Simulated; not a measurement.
Mn$_{2}$In$_{2}$OsRh$_{3}$, a cell with a point defect

```
Os Rh In Mn
1.0
    -3.11697   -0.01762    3.16550
     3.15757   -0.01453    3.20610
     0.00309    6.20745   -0.03214
Os Rh In Mn
1 3 2 2
Direct
  0.97786 0.41919 0.22047
  0.56404 0.98085 0.72466
  0.01996 0.47005 0.70319
  0.41962 0.98561 0.25205
  0.99465 0.96076 0.51133
  0.54724 0.48679 0.96649
  0.98840 0.99667 0.96903
  0.57563 0.54813 0.42868
```

Method: PBE, no spin polarisation; PAW, plane waves to 420 eV, 4×4×3 (shifted by 0.5, 0.5, 0 steps) mesh, fermi-dirac occupations (width 0.1 eV), atoms fixed.

Task: What do density and ELF say about some of the short contacts?

Result: Os–Mn at 2.28 Å: least valence density 0.78 e/Å³ and ELF 0.40 there. Rh–In at 2.34 Å: least valence density 0.63 e/Å³ and ELF 0.24 there. Rh–Mn at 2.35 Å: least valence density 0.58 e/Å³ and ELF 0.32 there. Both are smooth PAW fields, read partly inside the augmentation spheres.

Task: Where is the largest force?

Result: The largest is on Rh2: 4.14 eV/Å, components (2.76, 1.83, -2.49). It makes 171° with the line to a nearest neighbour, In5 at 2.34 Å, pointing away from it.

Task: Is the cell too large or too small?

Result: The pressure is 6.0 GPa (compression positive), so with the atoms held at these fractions the cell would first expand; the forces are large, so a full relaxation may end otherwise. The principal stresses -1.5, 6.7, 12.7 GPa differ, so its shape would change too.

Task: Is there a gap?

Result: It is a metal, with about 13 states/eV a cell as the mean within 0.25 eV of the Fermi level, mostly Mn d (58 %) and Rh d (28 %).

Task: What is the formation energy?

Result: 0.48 eV an atom against the elements' usual phases (free molecules for gases, crystals otherwise, with no correction for O₂ or N₂), so at this geometry it isn't bound against them. Relaxing would lower it.

Origin: a cell with a point defect, so it need not be a known compound. Caveats: no spin polarisation, so a magnetic state may lie lower; the k mesh is coarse if the cell is a metal; atoms or cell far from equilibrium.

Run time: the run behind this (8 atoms in its input) took 31 s of wall time on 2 threads (processor not recorded). The program was a development build.
